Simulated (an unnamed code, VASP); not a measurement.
# One calculation of GaAs, two programs

```xyz
2
Lattice="3.8101 0.0000 0.0000 0.0000 3.8101 0.0000 0.0000 0.0000 2.7389" Properties=species:S:1:pos:R:3 pbc="T T T"
Ga    1.8656    1.8913    1.3650
As    0.0202    0.0118    1.3792
```

Change from the starting cell: atoms moved at random, drawn with an rms of 0.05 Å.

Alike in both runs: task single point; functional PBE; k mesh 7 × 7 × 10; occupations fermi-dirac, width 0.05 eV; no spin polarisation.

|  | VASP | unnamed code |
| --- | --- | --- |
| version | VASP 6.6.1 | unnamed code |
| potentials or method | VASP PAW PBE potentials, release 64 (Ga_d, As) | unnamed-code PAW |
| plane-wave cutoff (eV) | 520 | 420 |
| valence electrons in the cell | 18 | 28 |

The unnamed code gave:

```
gap on the k mesh at the Fermi level (eV)       : none
pressure (GPa)                                  : 0.2
largest component of the traceless stress (GPa) : 3.09
rms of the force components (eV/Å)              : 0.111
```

Question: Estimate VASP's values.

Answer: gap on the k mesh at the Fermi level (eV): none; pressure (GPa): 0.4; largest component of the traceless stress (GPa): 3.13; rms of the force components (eV/Å): 0.113.

Atom by atom the forces differ by 0.002 eV/Å (rms over components). A gap of «none» marks a metal or a gap that the smearing closes. The two sets of potentials don't hold the same shells in valence.

How long it took:

- unnamed code: 9.2 s of wall time on 1 thread of an Intel Xeon at 2.3 GHz, started by `dft run input.yaml --threads 1 --pin off --max-ram 3584MiB --backend cpu --events-out ev --progress --plain --runs-dir out`.

Each time is that of a single run on a shared host, so it is rough. A time includes anything else that the run computed. The unnamed code was a development build.
